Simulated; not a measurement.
Theory: DFT PBE, scalar-relativistic, plane waves, PAW. All cells share a 420 eV cutoff and Γ-centred k meshes spaced at most about 0.3 Å⁻¹ (about 0.25 or finer for metals, 2π included). No spin polarisation.

These are static total energies at zero pressure.

Two relaxed structures of Cu₂PbS₄:

A.

```
CELL_PARAMETERS angstrom
3.80434 0.00000 0.00000
-1.90217 3.29465 0.00000
0.00000 0.00000 12.37878
ATOMIC_POSITIONS crystal
Cu 0.66667 0.33333 0.18144
Cu 0.33333 0.66667 0.81856
Pb 0.00000 0.00000 0.50000
S 0.33333 0.66667 0.63519
S 0.66667 0.33333 0.36481
S 0.33333 0.66667 0.13823
S 0.66667 0.33333 0.86177
```

B.

```
CELL_PARAMETERS angstrom
3.39242 0.00000 0.00000
0.00000 3.39242 0.00000
0.00000 0.00000 13.14454
ATOMIC_POSITIONS crystal
Cu 0.50000 0.50000 0.86767
Cu 0.00000 0.00000 0.38654
Pb 0.50000 0.50000 0.10285
S 0.00000 0.00000 0.21483
S 0.50000 0.50000 0.59730
S 0.50000 0.50000 0.44662
S 0.00000 0.00000 0.88419
```

Question: Which would you expect to be lower, and how large is the difference?

Answer: A is lower, by 21 meV/atom. A has space group P-3m1 (No. 164), 22.2 Å³/atom and no gap on its mesh; B has space group P4mm (No. 99), 21.6 Å³/atom and no gap. Counting S atoms around Cu and Pb (those within 1.25 times the shortest such distance or 1.15 times the sum of covalent radii, 1.27 where that leaves under three; a plus sign parts nearer from farther groups; a slash parts the counts of unlike sites), A has Cu 4, Pb 6 and B has Cu 4/1+4, Pb 4. B holds S–S pairs (shortest 1.98 Å); in A the shortest S–S distance is 3.56 Å. Both come from invented guesses. The lowest form computed isn't among them: it has space group P-42m (No. 111), 22.3 Å³/atom and lies 35 meV/atom below the best shown.

The k mesh leaves some 4 meV/atom of noise in the energy of each metallic cell. No dispersion correction is applied, so the spacing and binding between layers, chains or molecules are poorly described (P-3m1, P4mm), and this can change margins and order among such cells. These runs have no spin–orbit coupling, which can matter for Pb. No Hubbard U is applied to the 3d shell of Cu. Cells relaxed within their symmetry can be saddle points. Some types were kept out of the candidates beforehand, so the set may lack a known form.
